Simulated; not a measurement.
BeCdO₂ as one 4-atom ordering (R3m) on the zincblende lattice at its r2SCAN geometry, run at 3 levels of theory. (Calculated; non-magnetic; the phase may be known or hypothetical.)

The PBE+SOC input:
```yaml
crystal:
  lattice:
    - [1.5243326362, 0.8800738578, 5.4453619668]
    - [-1.5243326362, 0.8800738578, 5.4453619668]
    - [0.0, -1.7601477157, 5.4453619668]
  atoms:
    - { symbol: Be, position: [0.9951617304, -0.0048382696, -0.0048382696] }
    - { symbol: Cd, position: [0.492622413, 0.492622413, 0.492622413] }
    - { symbol: O, position: [0.3616376548, 0.3616376548, 0.3616376548] }
    - { symbol: O, position: [0.9005782018, 0.9005782018, 0.9005782018] }
kpoints:
  mp_grid: { grid: [10, 10, 10] }
  band_path:
    path:
      - [0.0, 0.0, 0.0]
      - [-0.5, -0.5, -0.5]
      - [-0.5, -0.1840804636, -0.8159195364]
      - [-0.1840804636, 0.1840804636, -0.5]
      - [0.0, 0.0, -0.5]
      - [0.0, 0.3420402318, -0.3420402318]
      - [-0.3420402318, 0.0, -0.6579597682]
      - [-0.5, 0.0, -0.5]
    npoints: 1
hamiltonian:
  xc: pbe
scf:
  occupations: { method: fermi_dirac, width: 0.02 }
  n_extra_bands: 10
magnetization:
  noncollinear: true
  spin_orbit: true
output:
  forces: true
  stress: true
  eigenvalues: true
```

Main results, then, where recorded, the levels near the gap in eV from the Fermi energy (columns number the bands from 0), one row a point of the path (Γ, T, H₂, H₀, L, S₀, S₂, F):
```
Crystal: 4 atoms, lattice volume = 43.831 Å³
Symmetry: 6 space group operations + 6 with time reversal
Magnetic group: BNS 160.66 (UNI 1296)
```
```
Basis set: ecut = 420 eV, 841 PW (Γ), FFT grids on a1−a3, a2−a3, a3
Bands: 44, of which v1, the nominal top of the filled ones, is band 34 counted from 1 (33 counted from 0)
k-points: 116 of 1000 (time reversal used)
Free energy (F): -9485.967413 eV
Fermi energy:    9.695124 eV
--- Forces (eV/Å), atoms counted from 1 ---
  atom   1  Be      0.00000      0.00000      0.16079
  atom   2  Cd      0.00000      0.00000    -0.16917
  atom   3  O       0.00000      0.00000    -0.16536
  atom   4  O       0.00000      0.00000      0.17367
--- Stress (GPa, compression-positive) ---
        3.972416       0.000000       0.000000
        0.000000       3.972416       0.000000
        0.000000       0.000000       5.043790
  P = ⅓ Tr σ = 4.3295 GPa (43.295 kbar)
```
```tsv
band_26	band_27	band_28	band_29	band_30	band_31	band_32	band_33	band_34	band_35	band_36	band_37	band_38	band_39
-2.108	-2.108	-1.793	-1.793	-0.472	-0.472	-0.459	-0.459	0.418	0.418	6.202	6.202	8.317	8.317
-2.001	-2.001	-1.973	-1.973	-0.624	-0.624	-0.618	-0.618	1.994	1.994	4.887	4.887	9.376	9.376
-3.242	-3.219	-3.055	-3.001	-2.492	-2.464	-1.593	-1.538	5.090	5.216	6.907	7.077	7.097	7.137
-3.242	-3.219	-3.055	-3.001	-2.492	-2.464	-1.593	-1.538	5.090	5.216	6.907	7.077	7.097	7.137
-3.588	-3.588	-2.806	-2.806	-2.508	-2.508	-1.186	-1.186	4.707	4.707	5.676	5.676	7.820	7.820
-3.391	-3.356	-2.899	-2.880	-2.580	-2.544	-1.618	-1.563	5.239	5.375	6.820	6.991	7.065	7.118
-3.391	-3.356	-2.899	-2.880	-2.580	-2.544	-1.618	-1.563	5.239	5.375	6.820	6.991	7.065	7.118
-3.149	-3.149	-2.875	-2.875	-1.886	-1.886	-0.799	-0.799	3.748	3.748	4.980	4.980	8.416	8.416
```

PBE+SOC gives a direct gap of 0.88 eV at Γ.

Question: Another run on the same cell gave
```
Basis set: ecut = 420 eV, 841 PW (Γ), FFT grids on a1−a3, a2−a3, a3
Bands: 22, of which v1, the nominal top of the filled ones, is band 17 counted from 1 (16 counted from 0)
k-points: 32 of 216 (time reversal used)
hybrid outer 1: dexx = +1.425e-2 eV, tail = 3.59e-5 eV
hybrid outer 2: dexx = +4.699e-7 eV, tail = 2.48e-8 eV, Δε = 2.44e-3 eV, ΔF = 1.92e-2 eV/Å
hybrid outer 3: dexx = +4.336e-10 eV, tail = 3.94e-10 eV, Δε = 1.21e-4 eV, ΔF = 7.49e-4 eV/Å
Free energy (F): -9486.632226 eV
Fermi energy:    8.121466 eV
--- Forces (eV/Å), atoms counted from 1 ---
  atom   1  Be      0.00000      0.00000    -0.09474
  atom   2  Cd      0.00000      0.00000      0.16470
  atom   3  O       0.00000      0.00000      0.14162
  atom   4  O       0.00000      0.00000    -0.21144
--- Stress (GPa, compression-positive) ---
        0.324460       0.000000       0.000000
        0.000000       0.324460       0.000000
        0.000000       0.000000      -2.222170
  P = ⅓ Tr σ = -0.5244 GPa (-5.244 kbar)
```
```tsv
band_13	band_14	band_15	band_16	band_17	band_18	band_19
-1.747	-1.272	0.000	0.000	2.247	8.424	10.620
-1.605	-1.605	-0.169	-0.169	3.890	7.018	11.637
-2.940	-2.715	-2.128	-1.134	7.128	9.097	9.483
-2.940	-2.715	-2.128	-1.134	7.128	9.097	9.483
-3.265	-2.493	-2.084	-0.789	6.688	7.875	10.106
-3.094	-2.569	-2.215	-1.159	7.276	9.021	9.459
-3.094	-2.569	-2.215	-1.159	7.276	9.021	9.459
-2.852	-2.541	-1.412	-0.381	5.665	7.156	10.745
```
Which level of theory gave it?

Answer: It is HSE06, judged by the exchange loop and the size of the gap (a near hybrid could fit too), on 6×6×6; the blocks that differ from the first input, but for the band path:
```yaml
kpoints:
  mp_grid: { grid: [6, 6, 6] }
hamiltonian:
  xc: hse06
scf:
  occupations: { method: fixed }
  n_extra_bands: 5
```
(magnetization left out)
HSE06 gives a direct gap of 2.25 eV at Γ. With the atoms held, the mean pressure is -0.5 GPa (compression positive). (The program warns that its thresholds are loose for a hybrid's stress.)

PBE0. Against the first input these blocks differ (the band path and keys that only write files left aside):
```yaml
kpoints:
  mp_grid: { grid: [6, 6, 6] }
hamiltonian:
  xc: pbe0
scf:
  occupations: { method: fixed }
  n_extra_bands: 5
```
(magnetization left out)

```
Basis set: ecut = 420 eV, 841 PW (Γ), FFT grids on a1−a2, a2, −a2+a3
Bands: 22, of which v1, the nominal top of the filled ones, is band 17 counted from 1 (16 counted from 0)
k-points: 32 of 216 (time reversal used)
hybrid outer 1: dexx = +1.998e-2 eV, tail = 4.55e-5 eV
hybrid outer 2: dexx = +1.401e-6 eV, tail = 3.39e-8 eV, Δε = 3.02e-3 eV, ΔF = 1.89e-2 eV/Å
hybrid outer 3: dexx = +7.542e-10 eV, tail = 9.68e-10 eV, Δε = 1.23e-4 eV, ΔF = 6.30e-4 eV/Å
Free energy (F): -9486.206837 eV
Fermi energy:    7.731641 eV
--- Forces (eV/Å), atoms counted from 1 ---
  atom   1  Be      0.00000      0.00000    -0.10074
  atom   2  Cd      0.00000      0.00000      0.16446
  atom   3  O       0.00000      0.00000      0.15156
  atom   4  O       0.00000      0.00000    -0.21527
--- Stress (GPa, compression-positive) ---
        0.287037       0.000000       0.000000
        0.000000       0.287037       0.000000
        0.000000       0.000000      -2.304328
  P = ⅓ Tr σ = -0.5768 GPa (-5.768 kbar)
```
```tsv
band_13	band_14	band_15	band_16	band_17	band_18	band_19
-1.756	-1.267	0.000	0.000	2.959	9.183	11.374
-1.613	-1.613	-0.175	-0.175	4.655	7.759	12.396
-2.963	-2.736	-2.140	-1.145	7.875	9.849	10.257
-2.963	-2.736	-2.140	-1.145	7.875	9.849	10.257
-3.287	-2.507	-2.101	-0.801	7.440	8.639	10.872
-3.118	-2.590	-2.226	-1.171	8.024	9.774	10.233
-3.118	-2.590	-2.226	-1.171	8.024	9.774	10.233
-2.867	-2.554	-1.421	-0.389	6.403	7.910	11.510
```

The PBE0 gap is direct at Γ: 2.96 eV. The mean pressure at these positions is -0.6 GPa, compression counted positive. The stress of a hybrid is loosely converged here.

The hybrids run on coarser meshes, which limits their stresses and small splittings of levels.

Totals of different functionals, or with and without spin-orbit coupling, can't be compared.

Only the levels marked +SOC include spin-orbit coupling.

Timing: 6 timed runs behind this (inputs of 4 atoms) took 9.7 s to 2 min of wall time each (median 60 s), on 2 threads of Arm Neoverse V1. For example: PBE band structure, 9.7 s; r2SCAN relaxation, 36 s; PBE relaxation, 77 s; HSE06 single point, 1.9 min; PBE0 single point, 2 min. Launch command: `dft run input.yaml --threads 2 --pin off --max-ram 2211MiB --backend cpu --events-out ev --progress --plain --runs-dir out`. The times give a sense of scale, and aren't a controlled comparison. The hosts were shared, and the program was a development build.
